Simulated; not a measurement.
**What DFT gives for Be**

```
Be
1.0
     2.12112   -0.02999   -0.00490
    -1.08653    1.93986    0.03648
    -0.00788    0.06311    3.66090
Be
2
Direct
  0.25113 0.54479 0.25465
  0.88666 0.39245 0.74919
```

The numbers come from plane-wave PAW DFT: PBE, no spin polarisation, 420 eV, 9×9×5 Γ-centred k points, tetrahedron occupations. Nothing was relaxed.

**Stress.** The pressure is 15.1 GPa (compression positive), so with the atoms held at these fractions the cell would first expand; the forces are large, so a full relaxation may end otherwise. The principal stresses -3.5, 18.3, 30.4 GPa differ, so its shape would change too.
**Forces.** The largest is on Be1 (and as large on other atoms): 2.18 eV/Å, components (1.90, 1.00, -0.39). It makes 120° with the line to a nearest neighbour, Be2 at 1.92 Å.
**At the Fermi level.** It is a metal, with about 0.032 states/eV a cell as the mean within 0.25 eV of the Fermi level.

Origin: a cell with some sites substituted, so it need not be a known compound. Caveats: empty levels are not fully converged; the k mesh is coarse if the cell is a metal; atoms or cell far from equilibrium; forces and stress under tetrahedra may miss the slope of the energy.

The run behind this (2 atoms in its input, 3 SCF iterations) took 58 s on 2 threads (processor not recorded). The program was a development build.
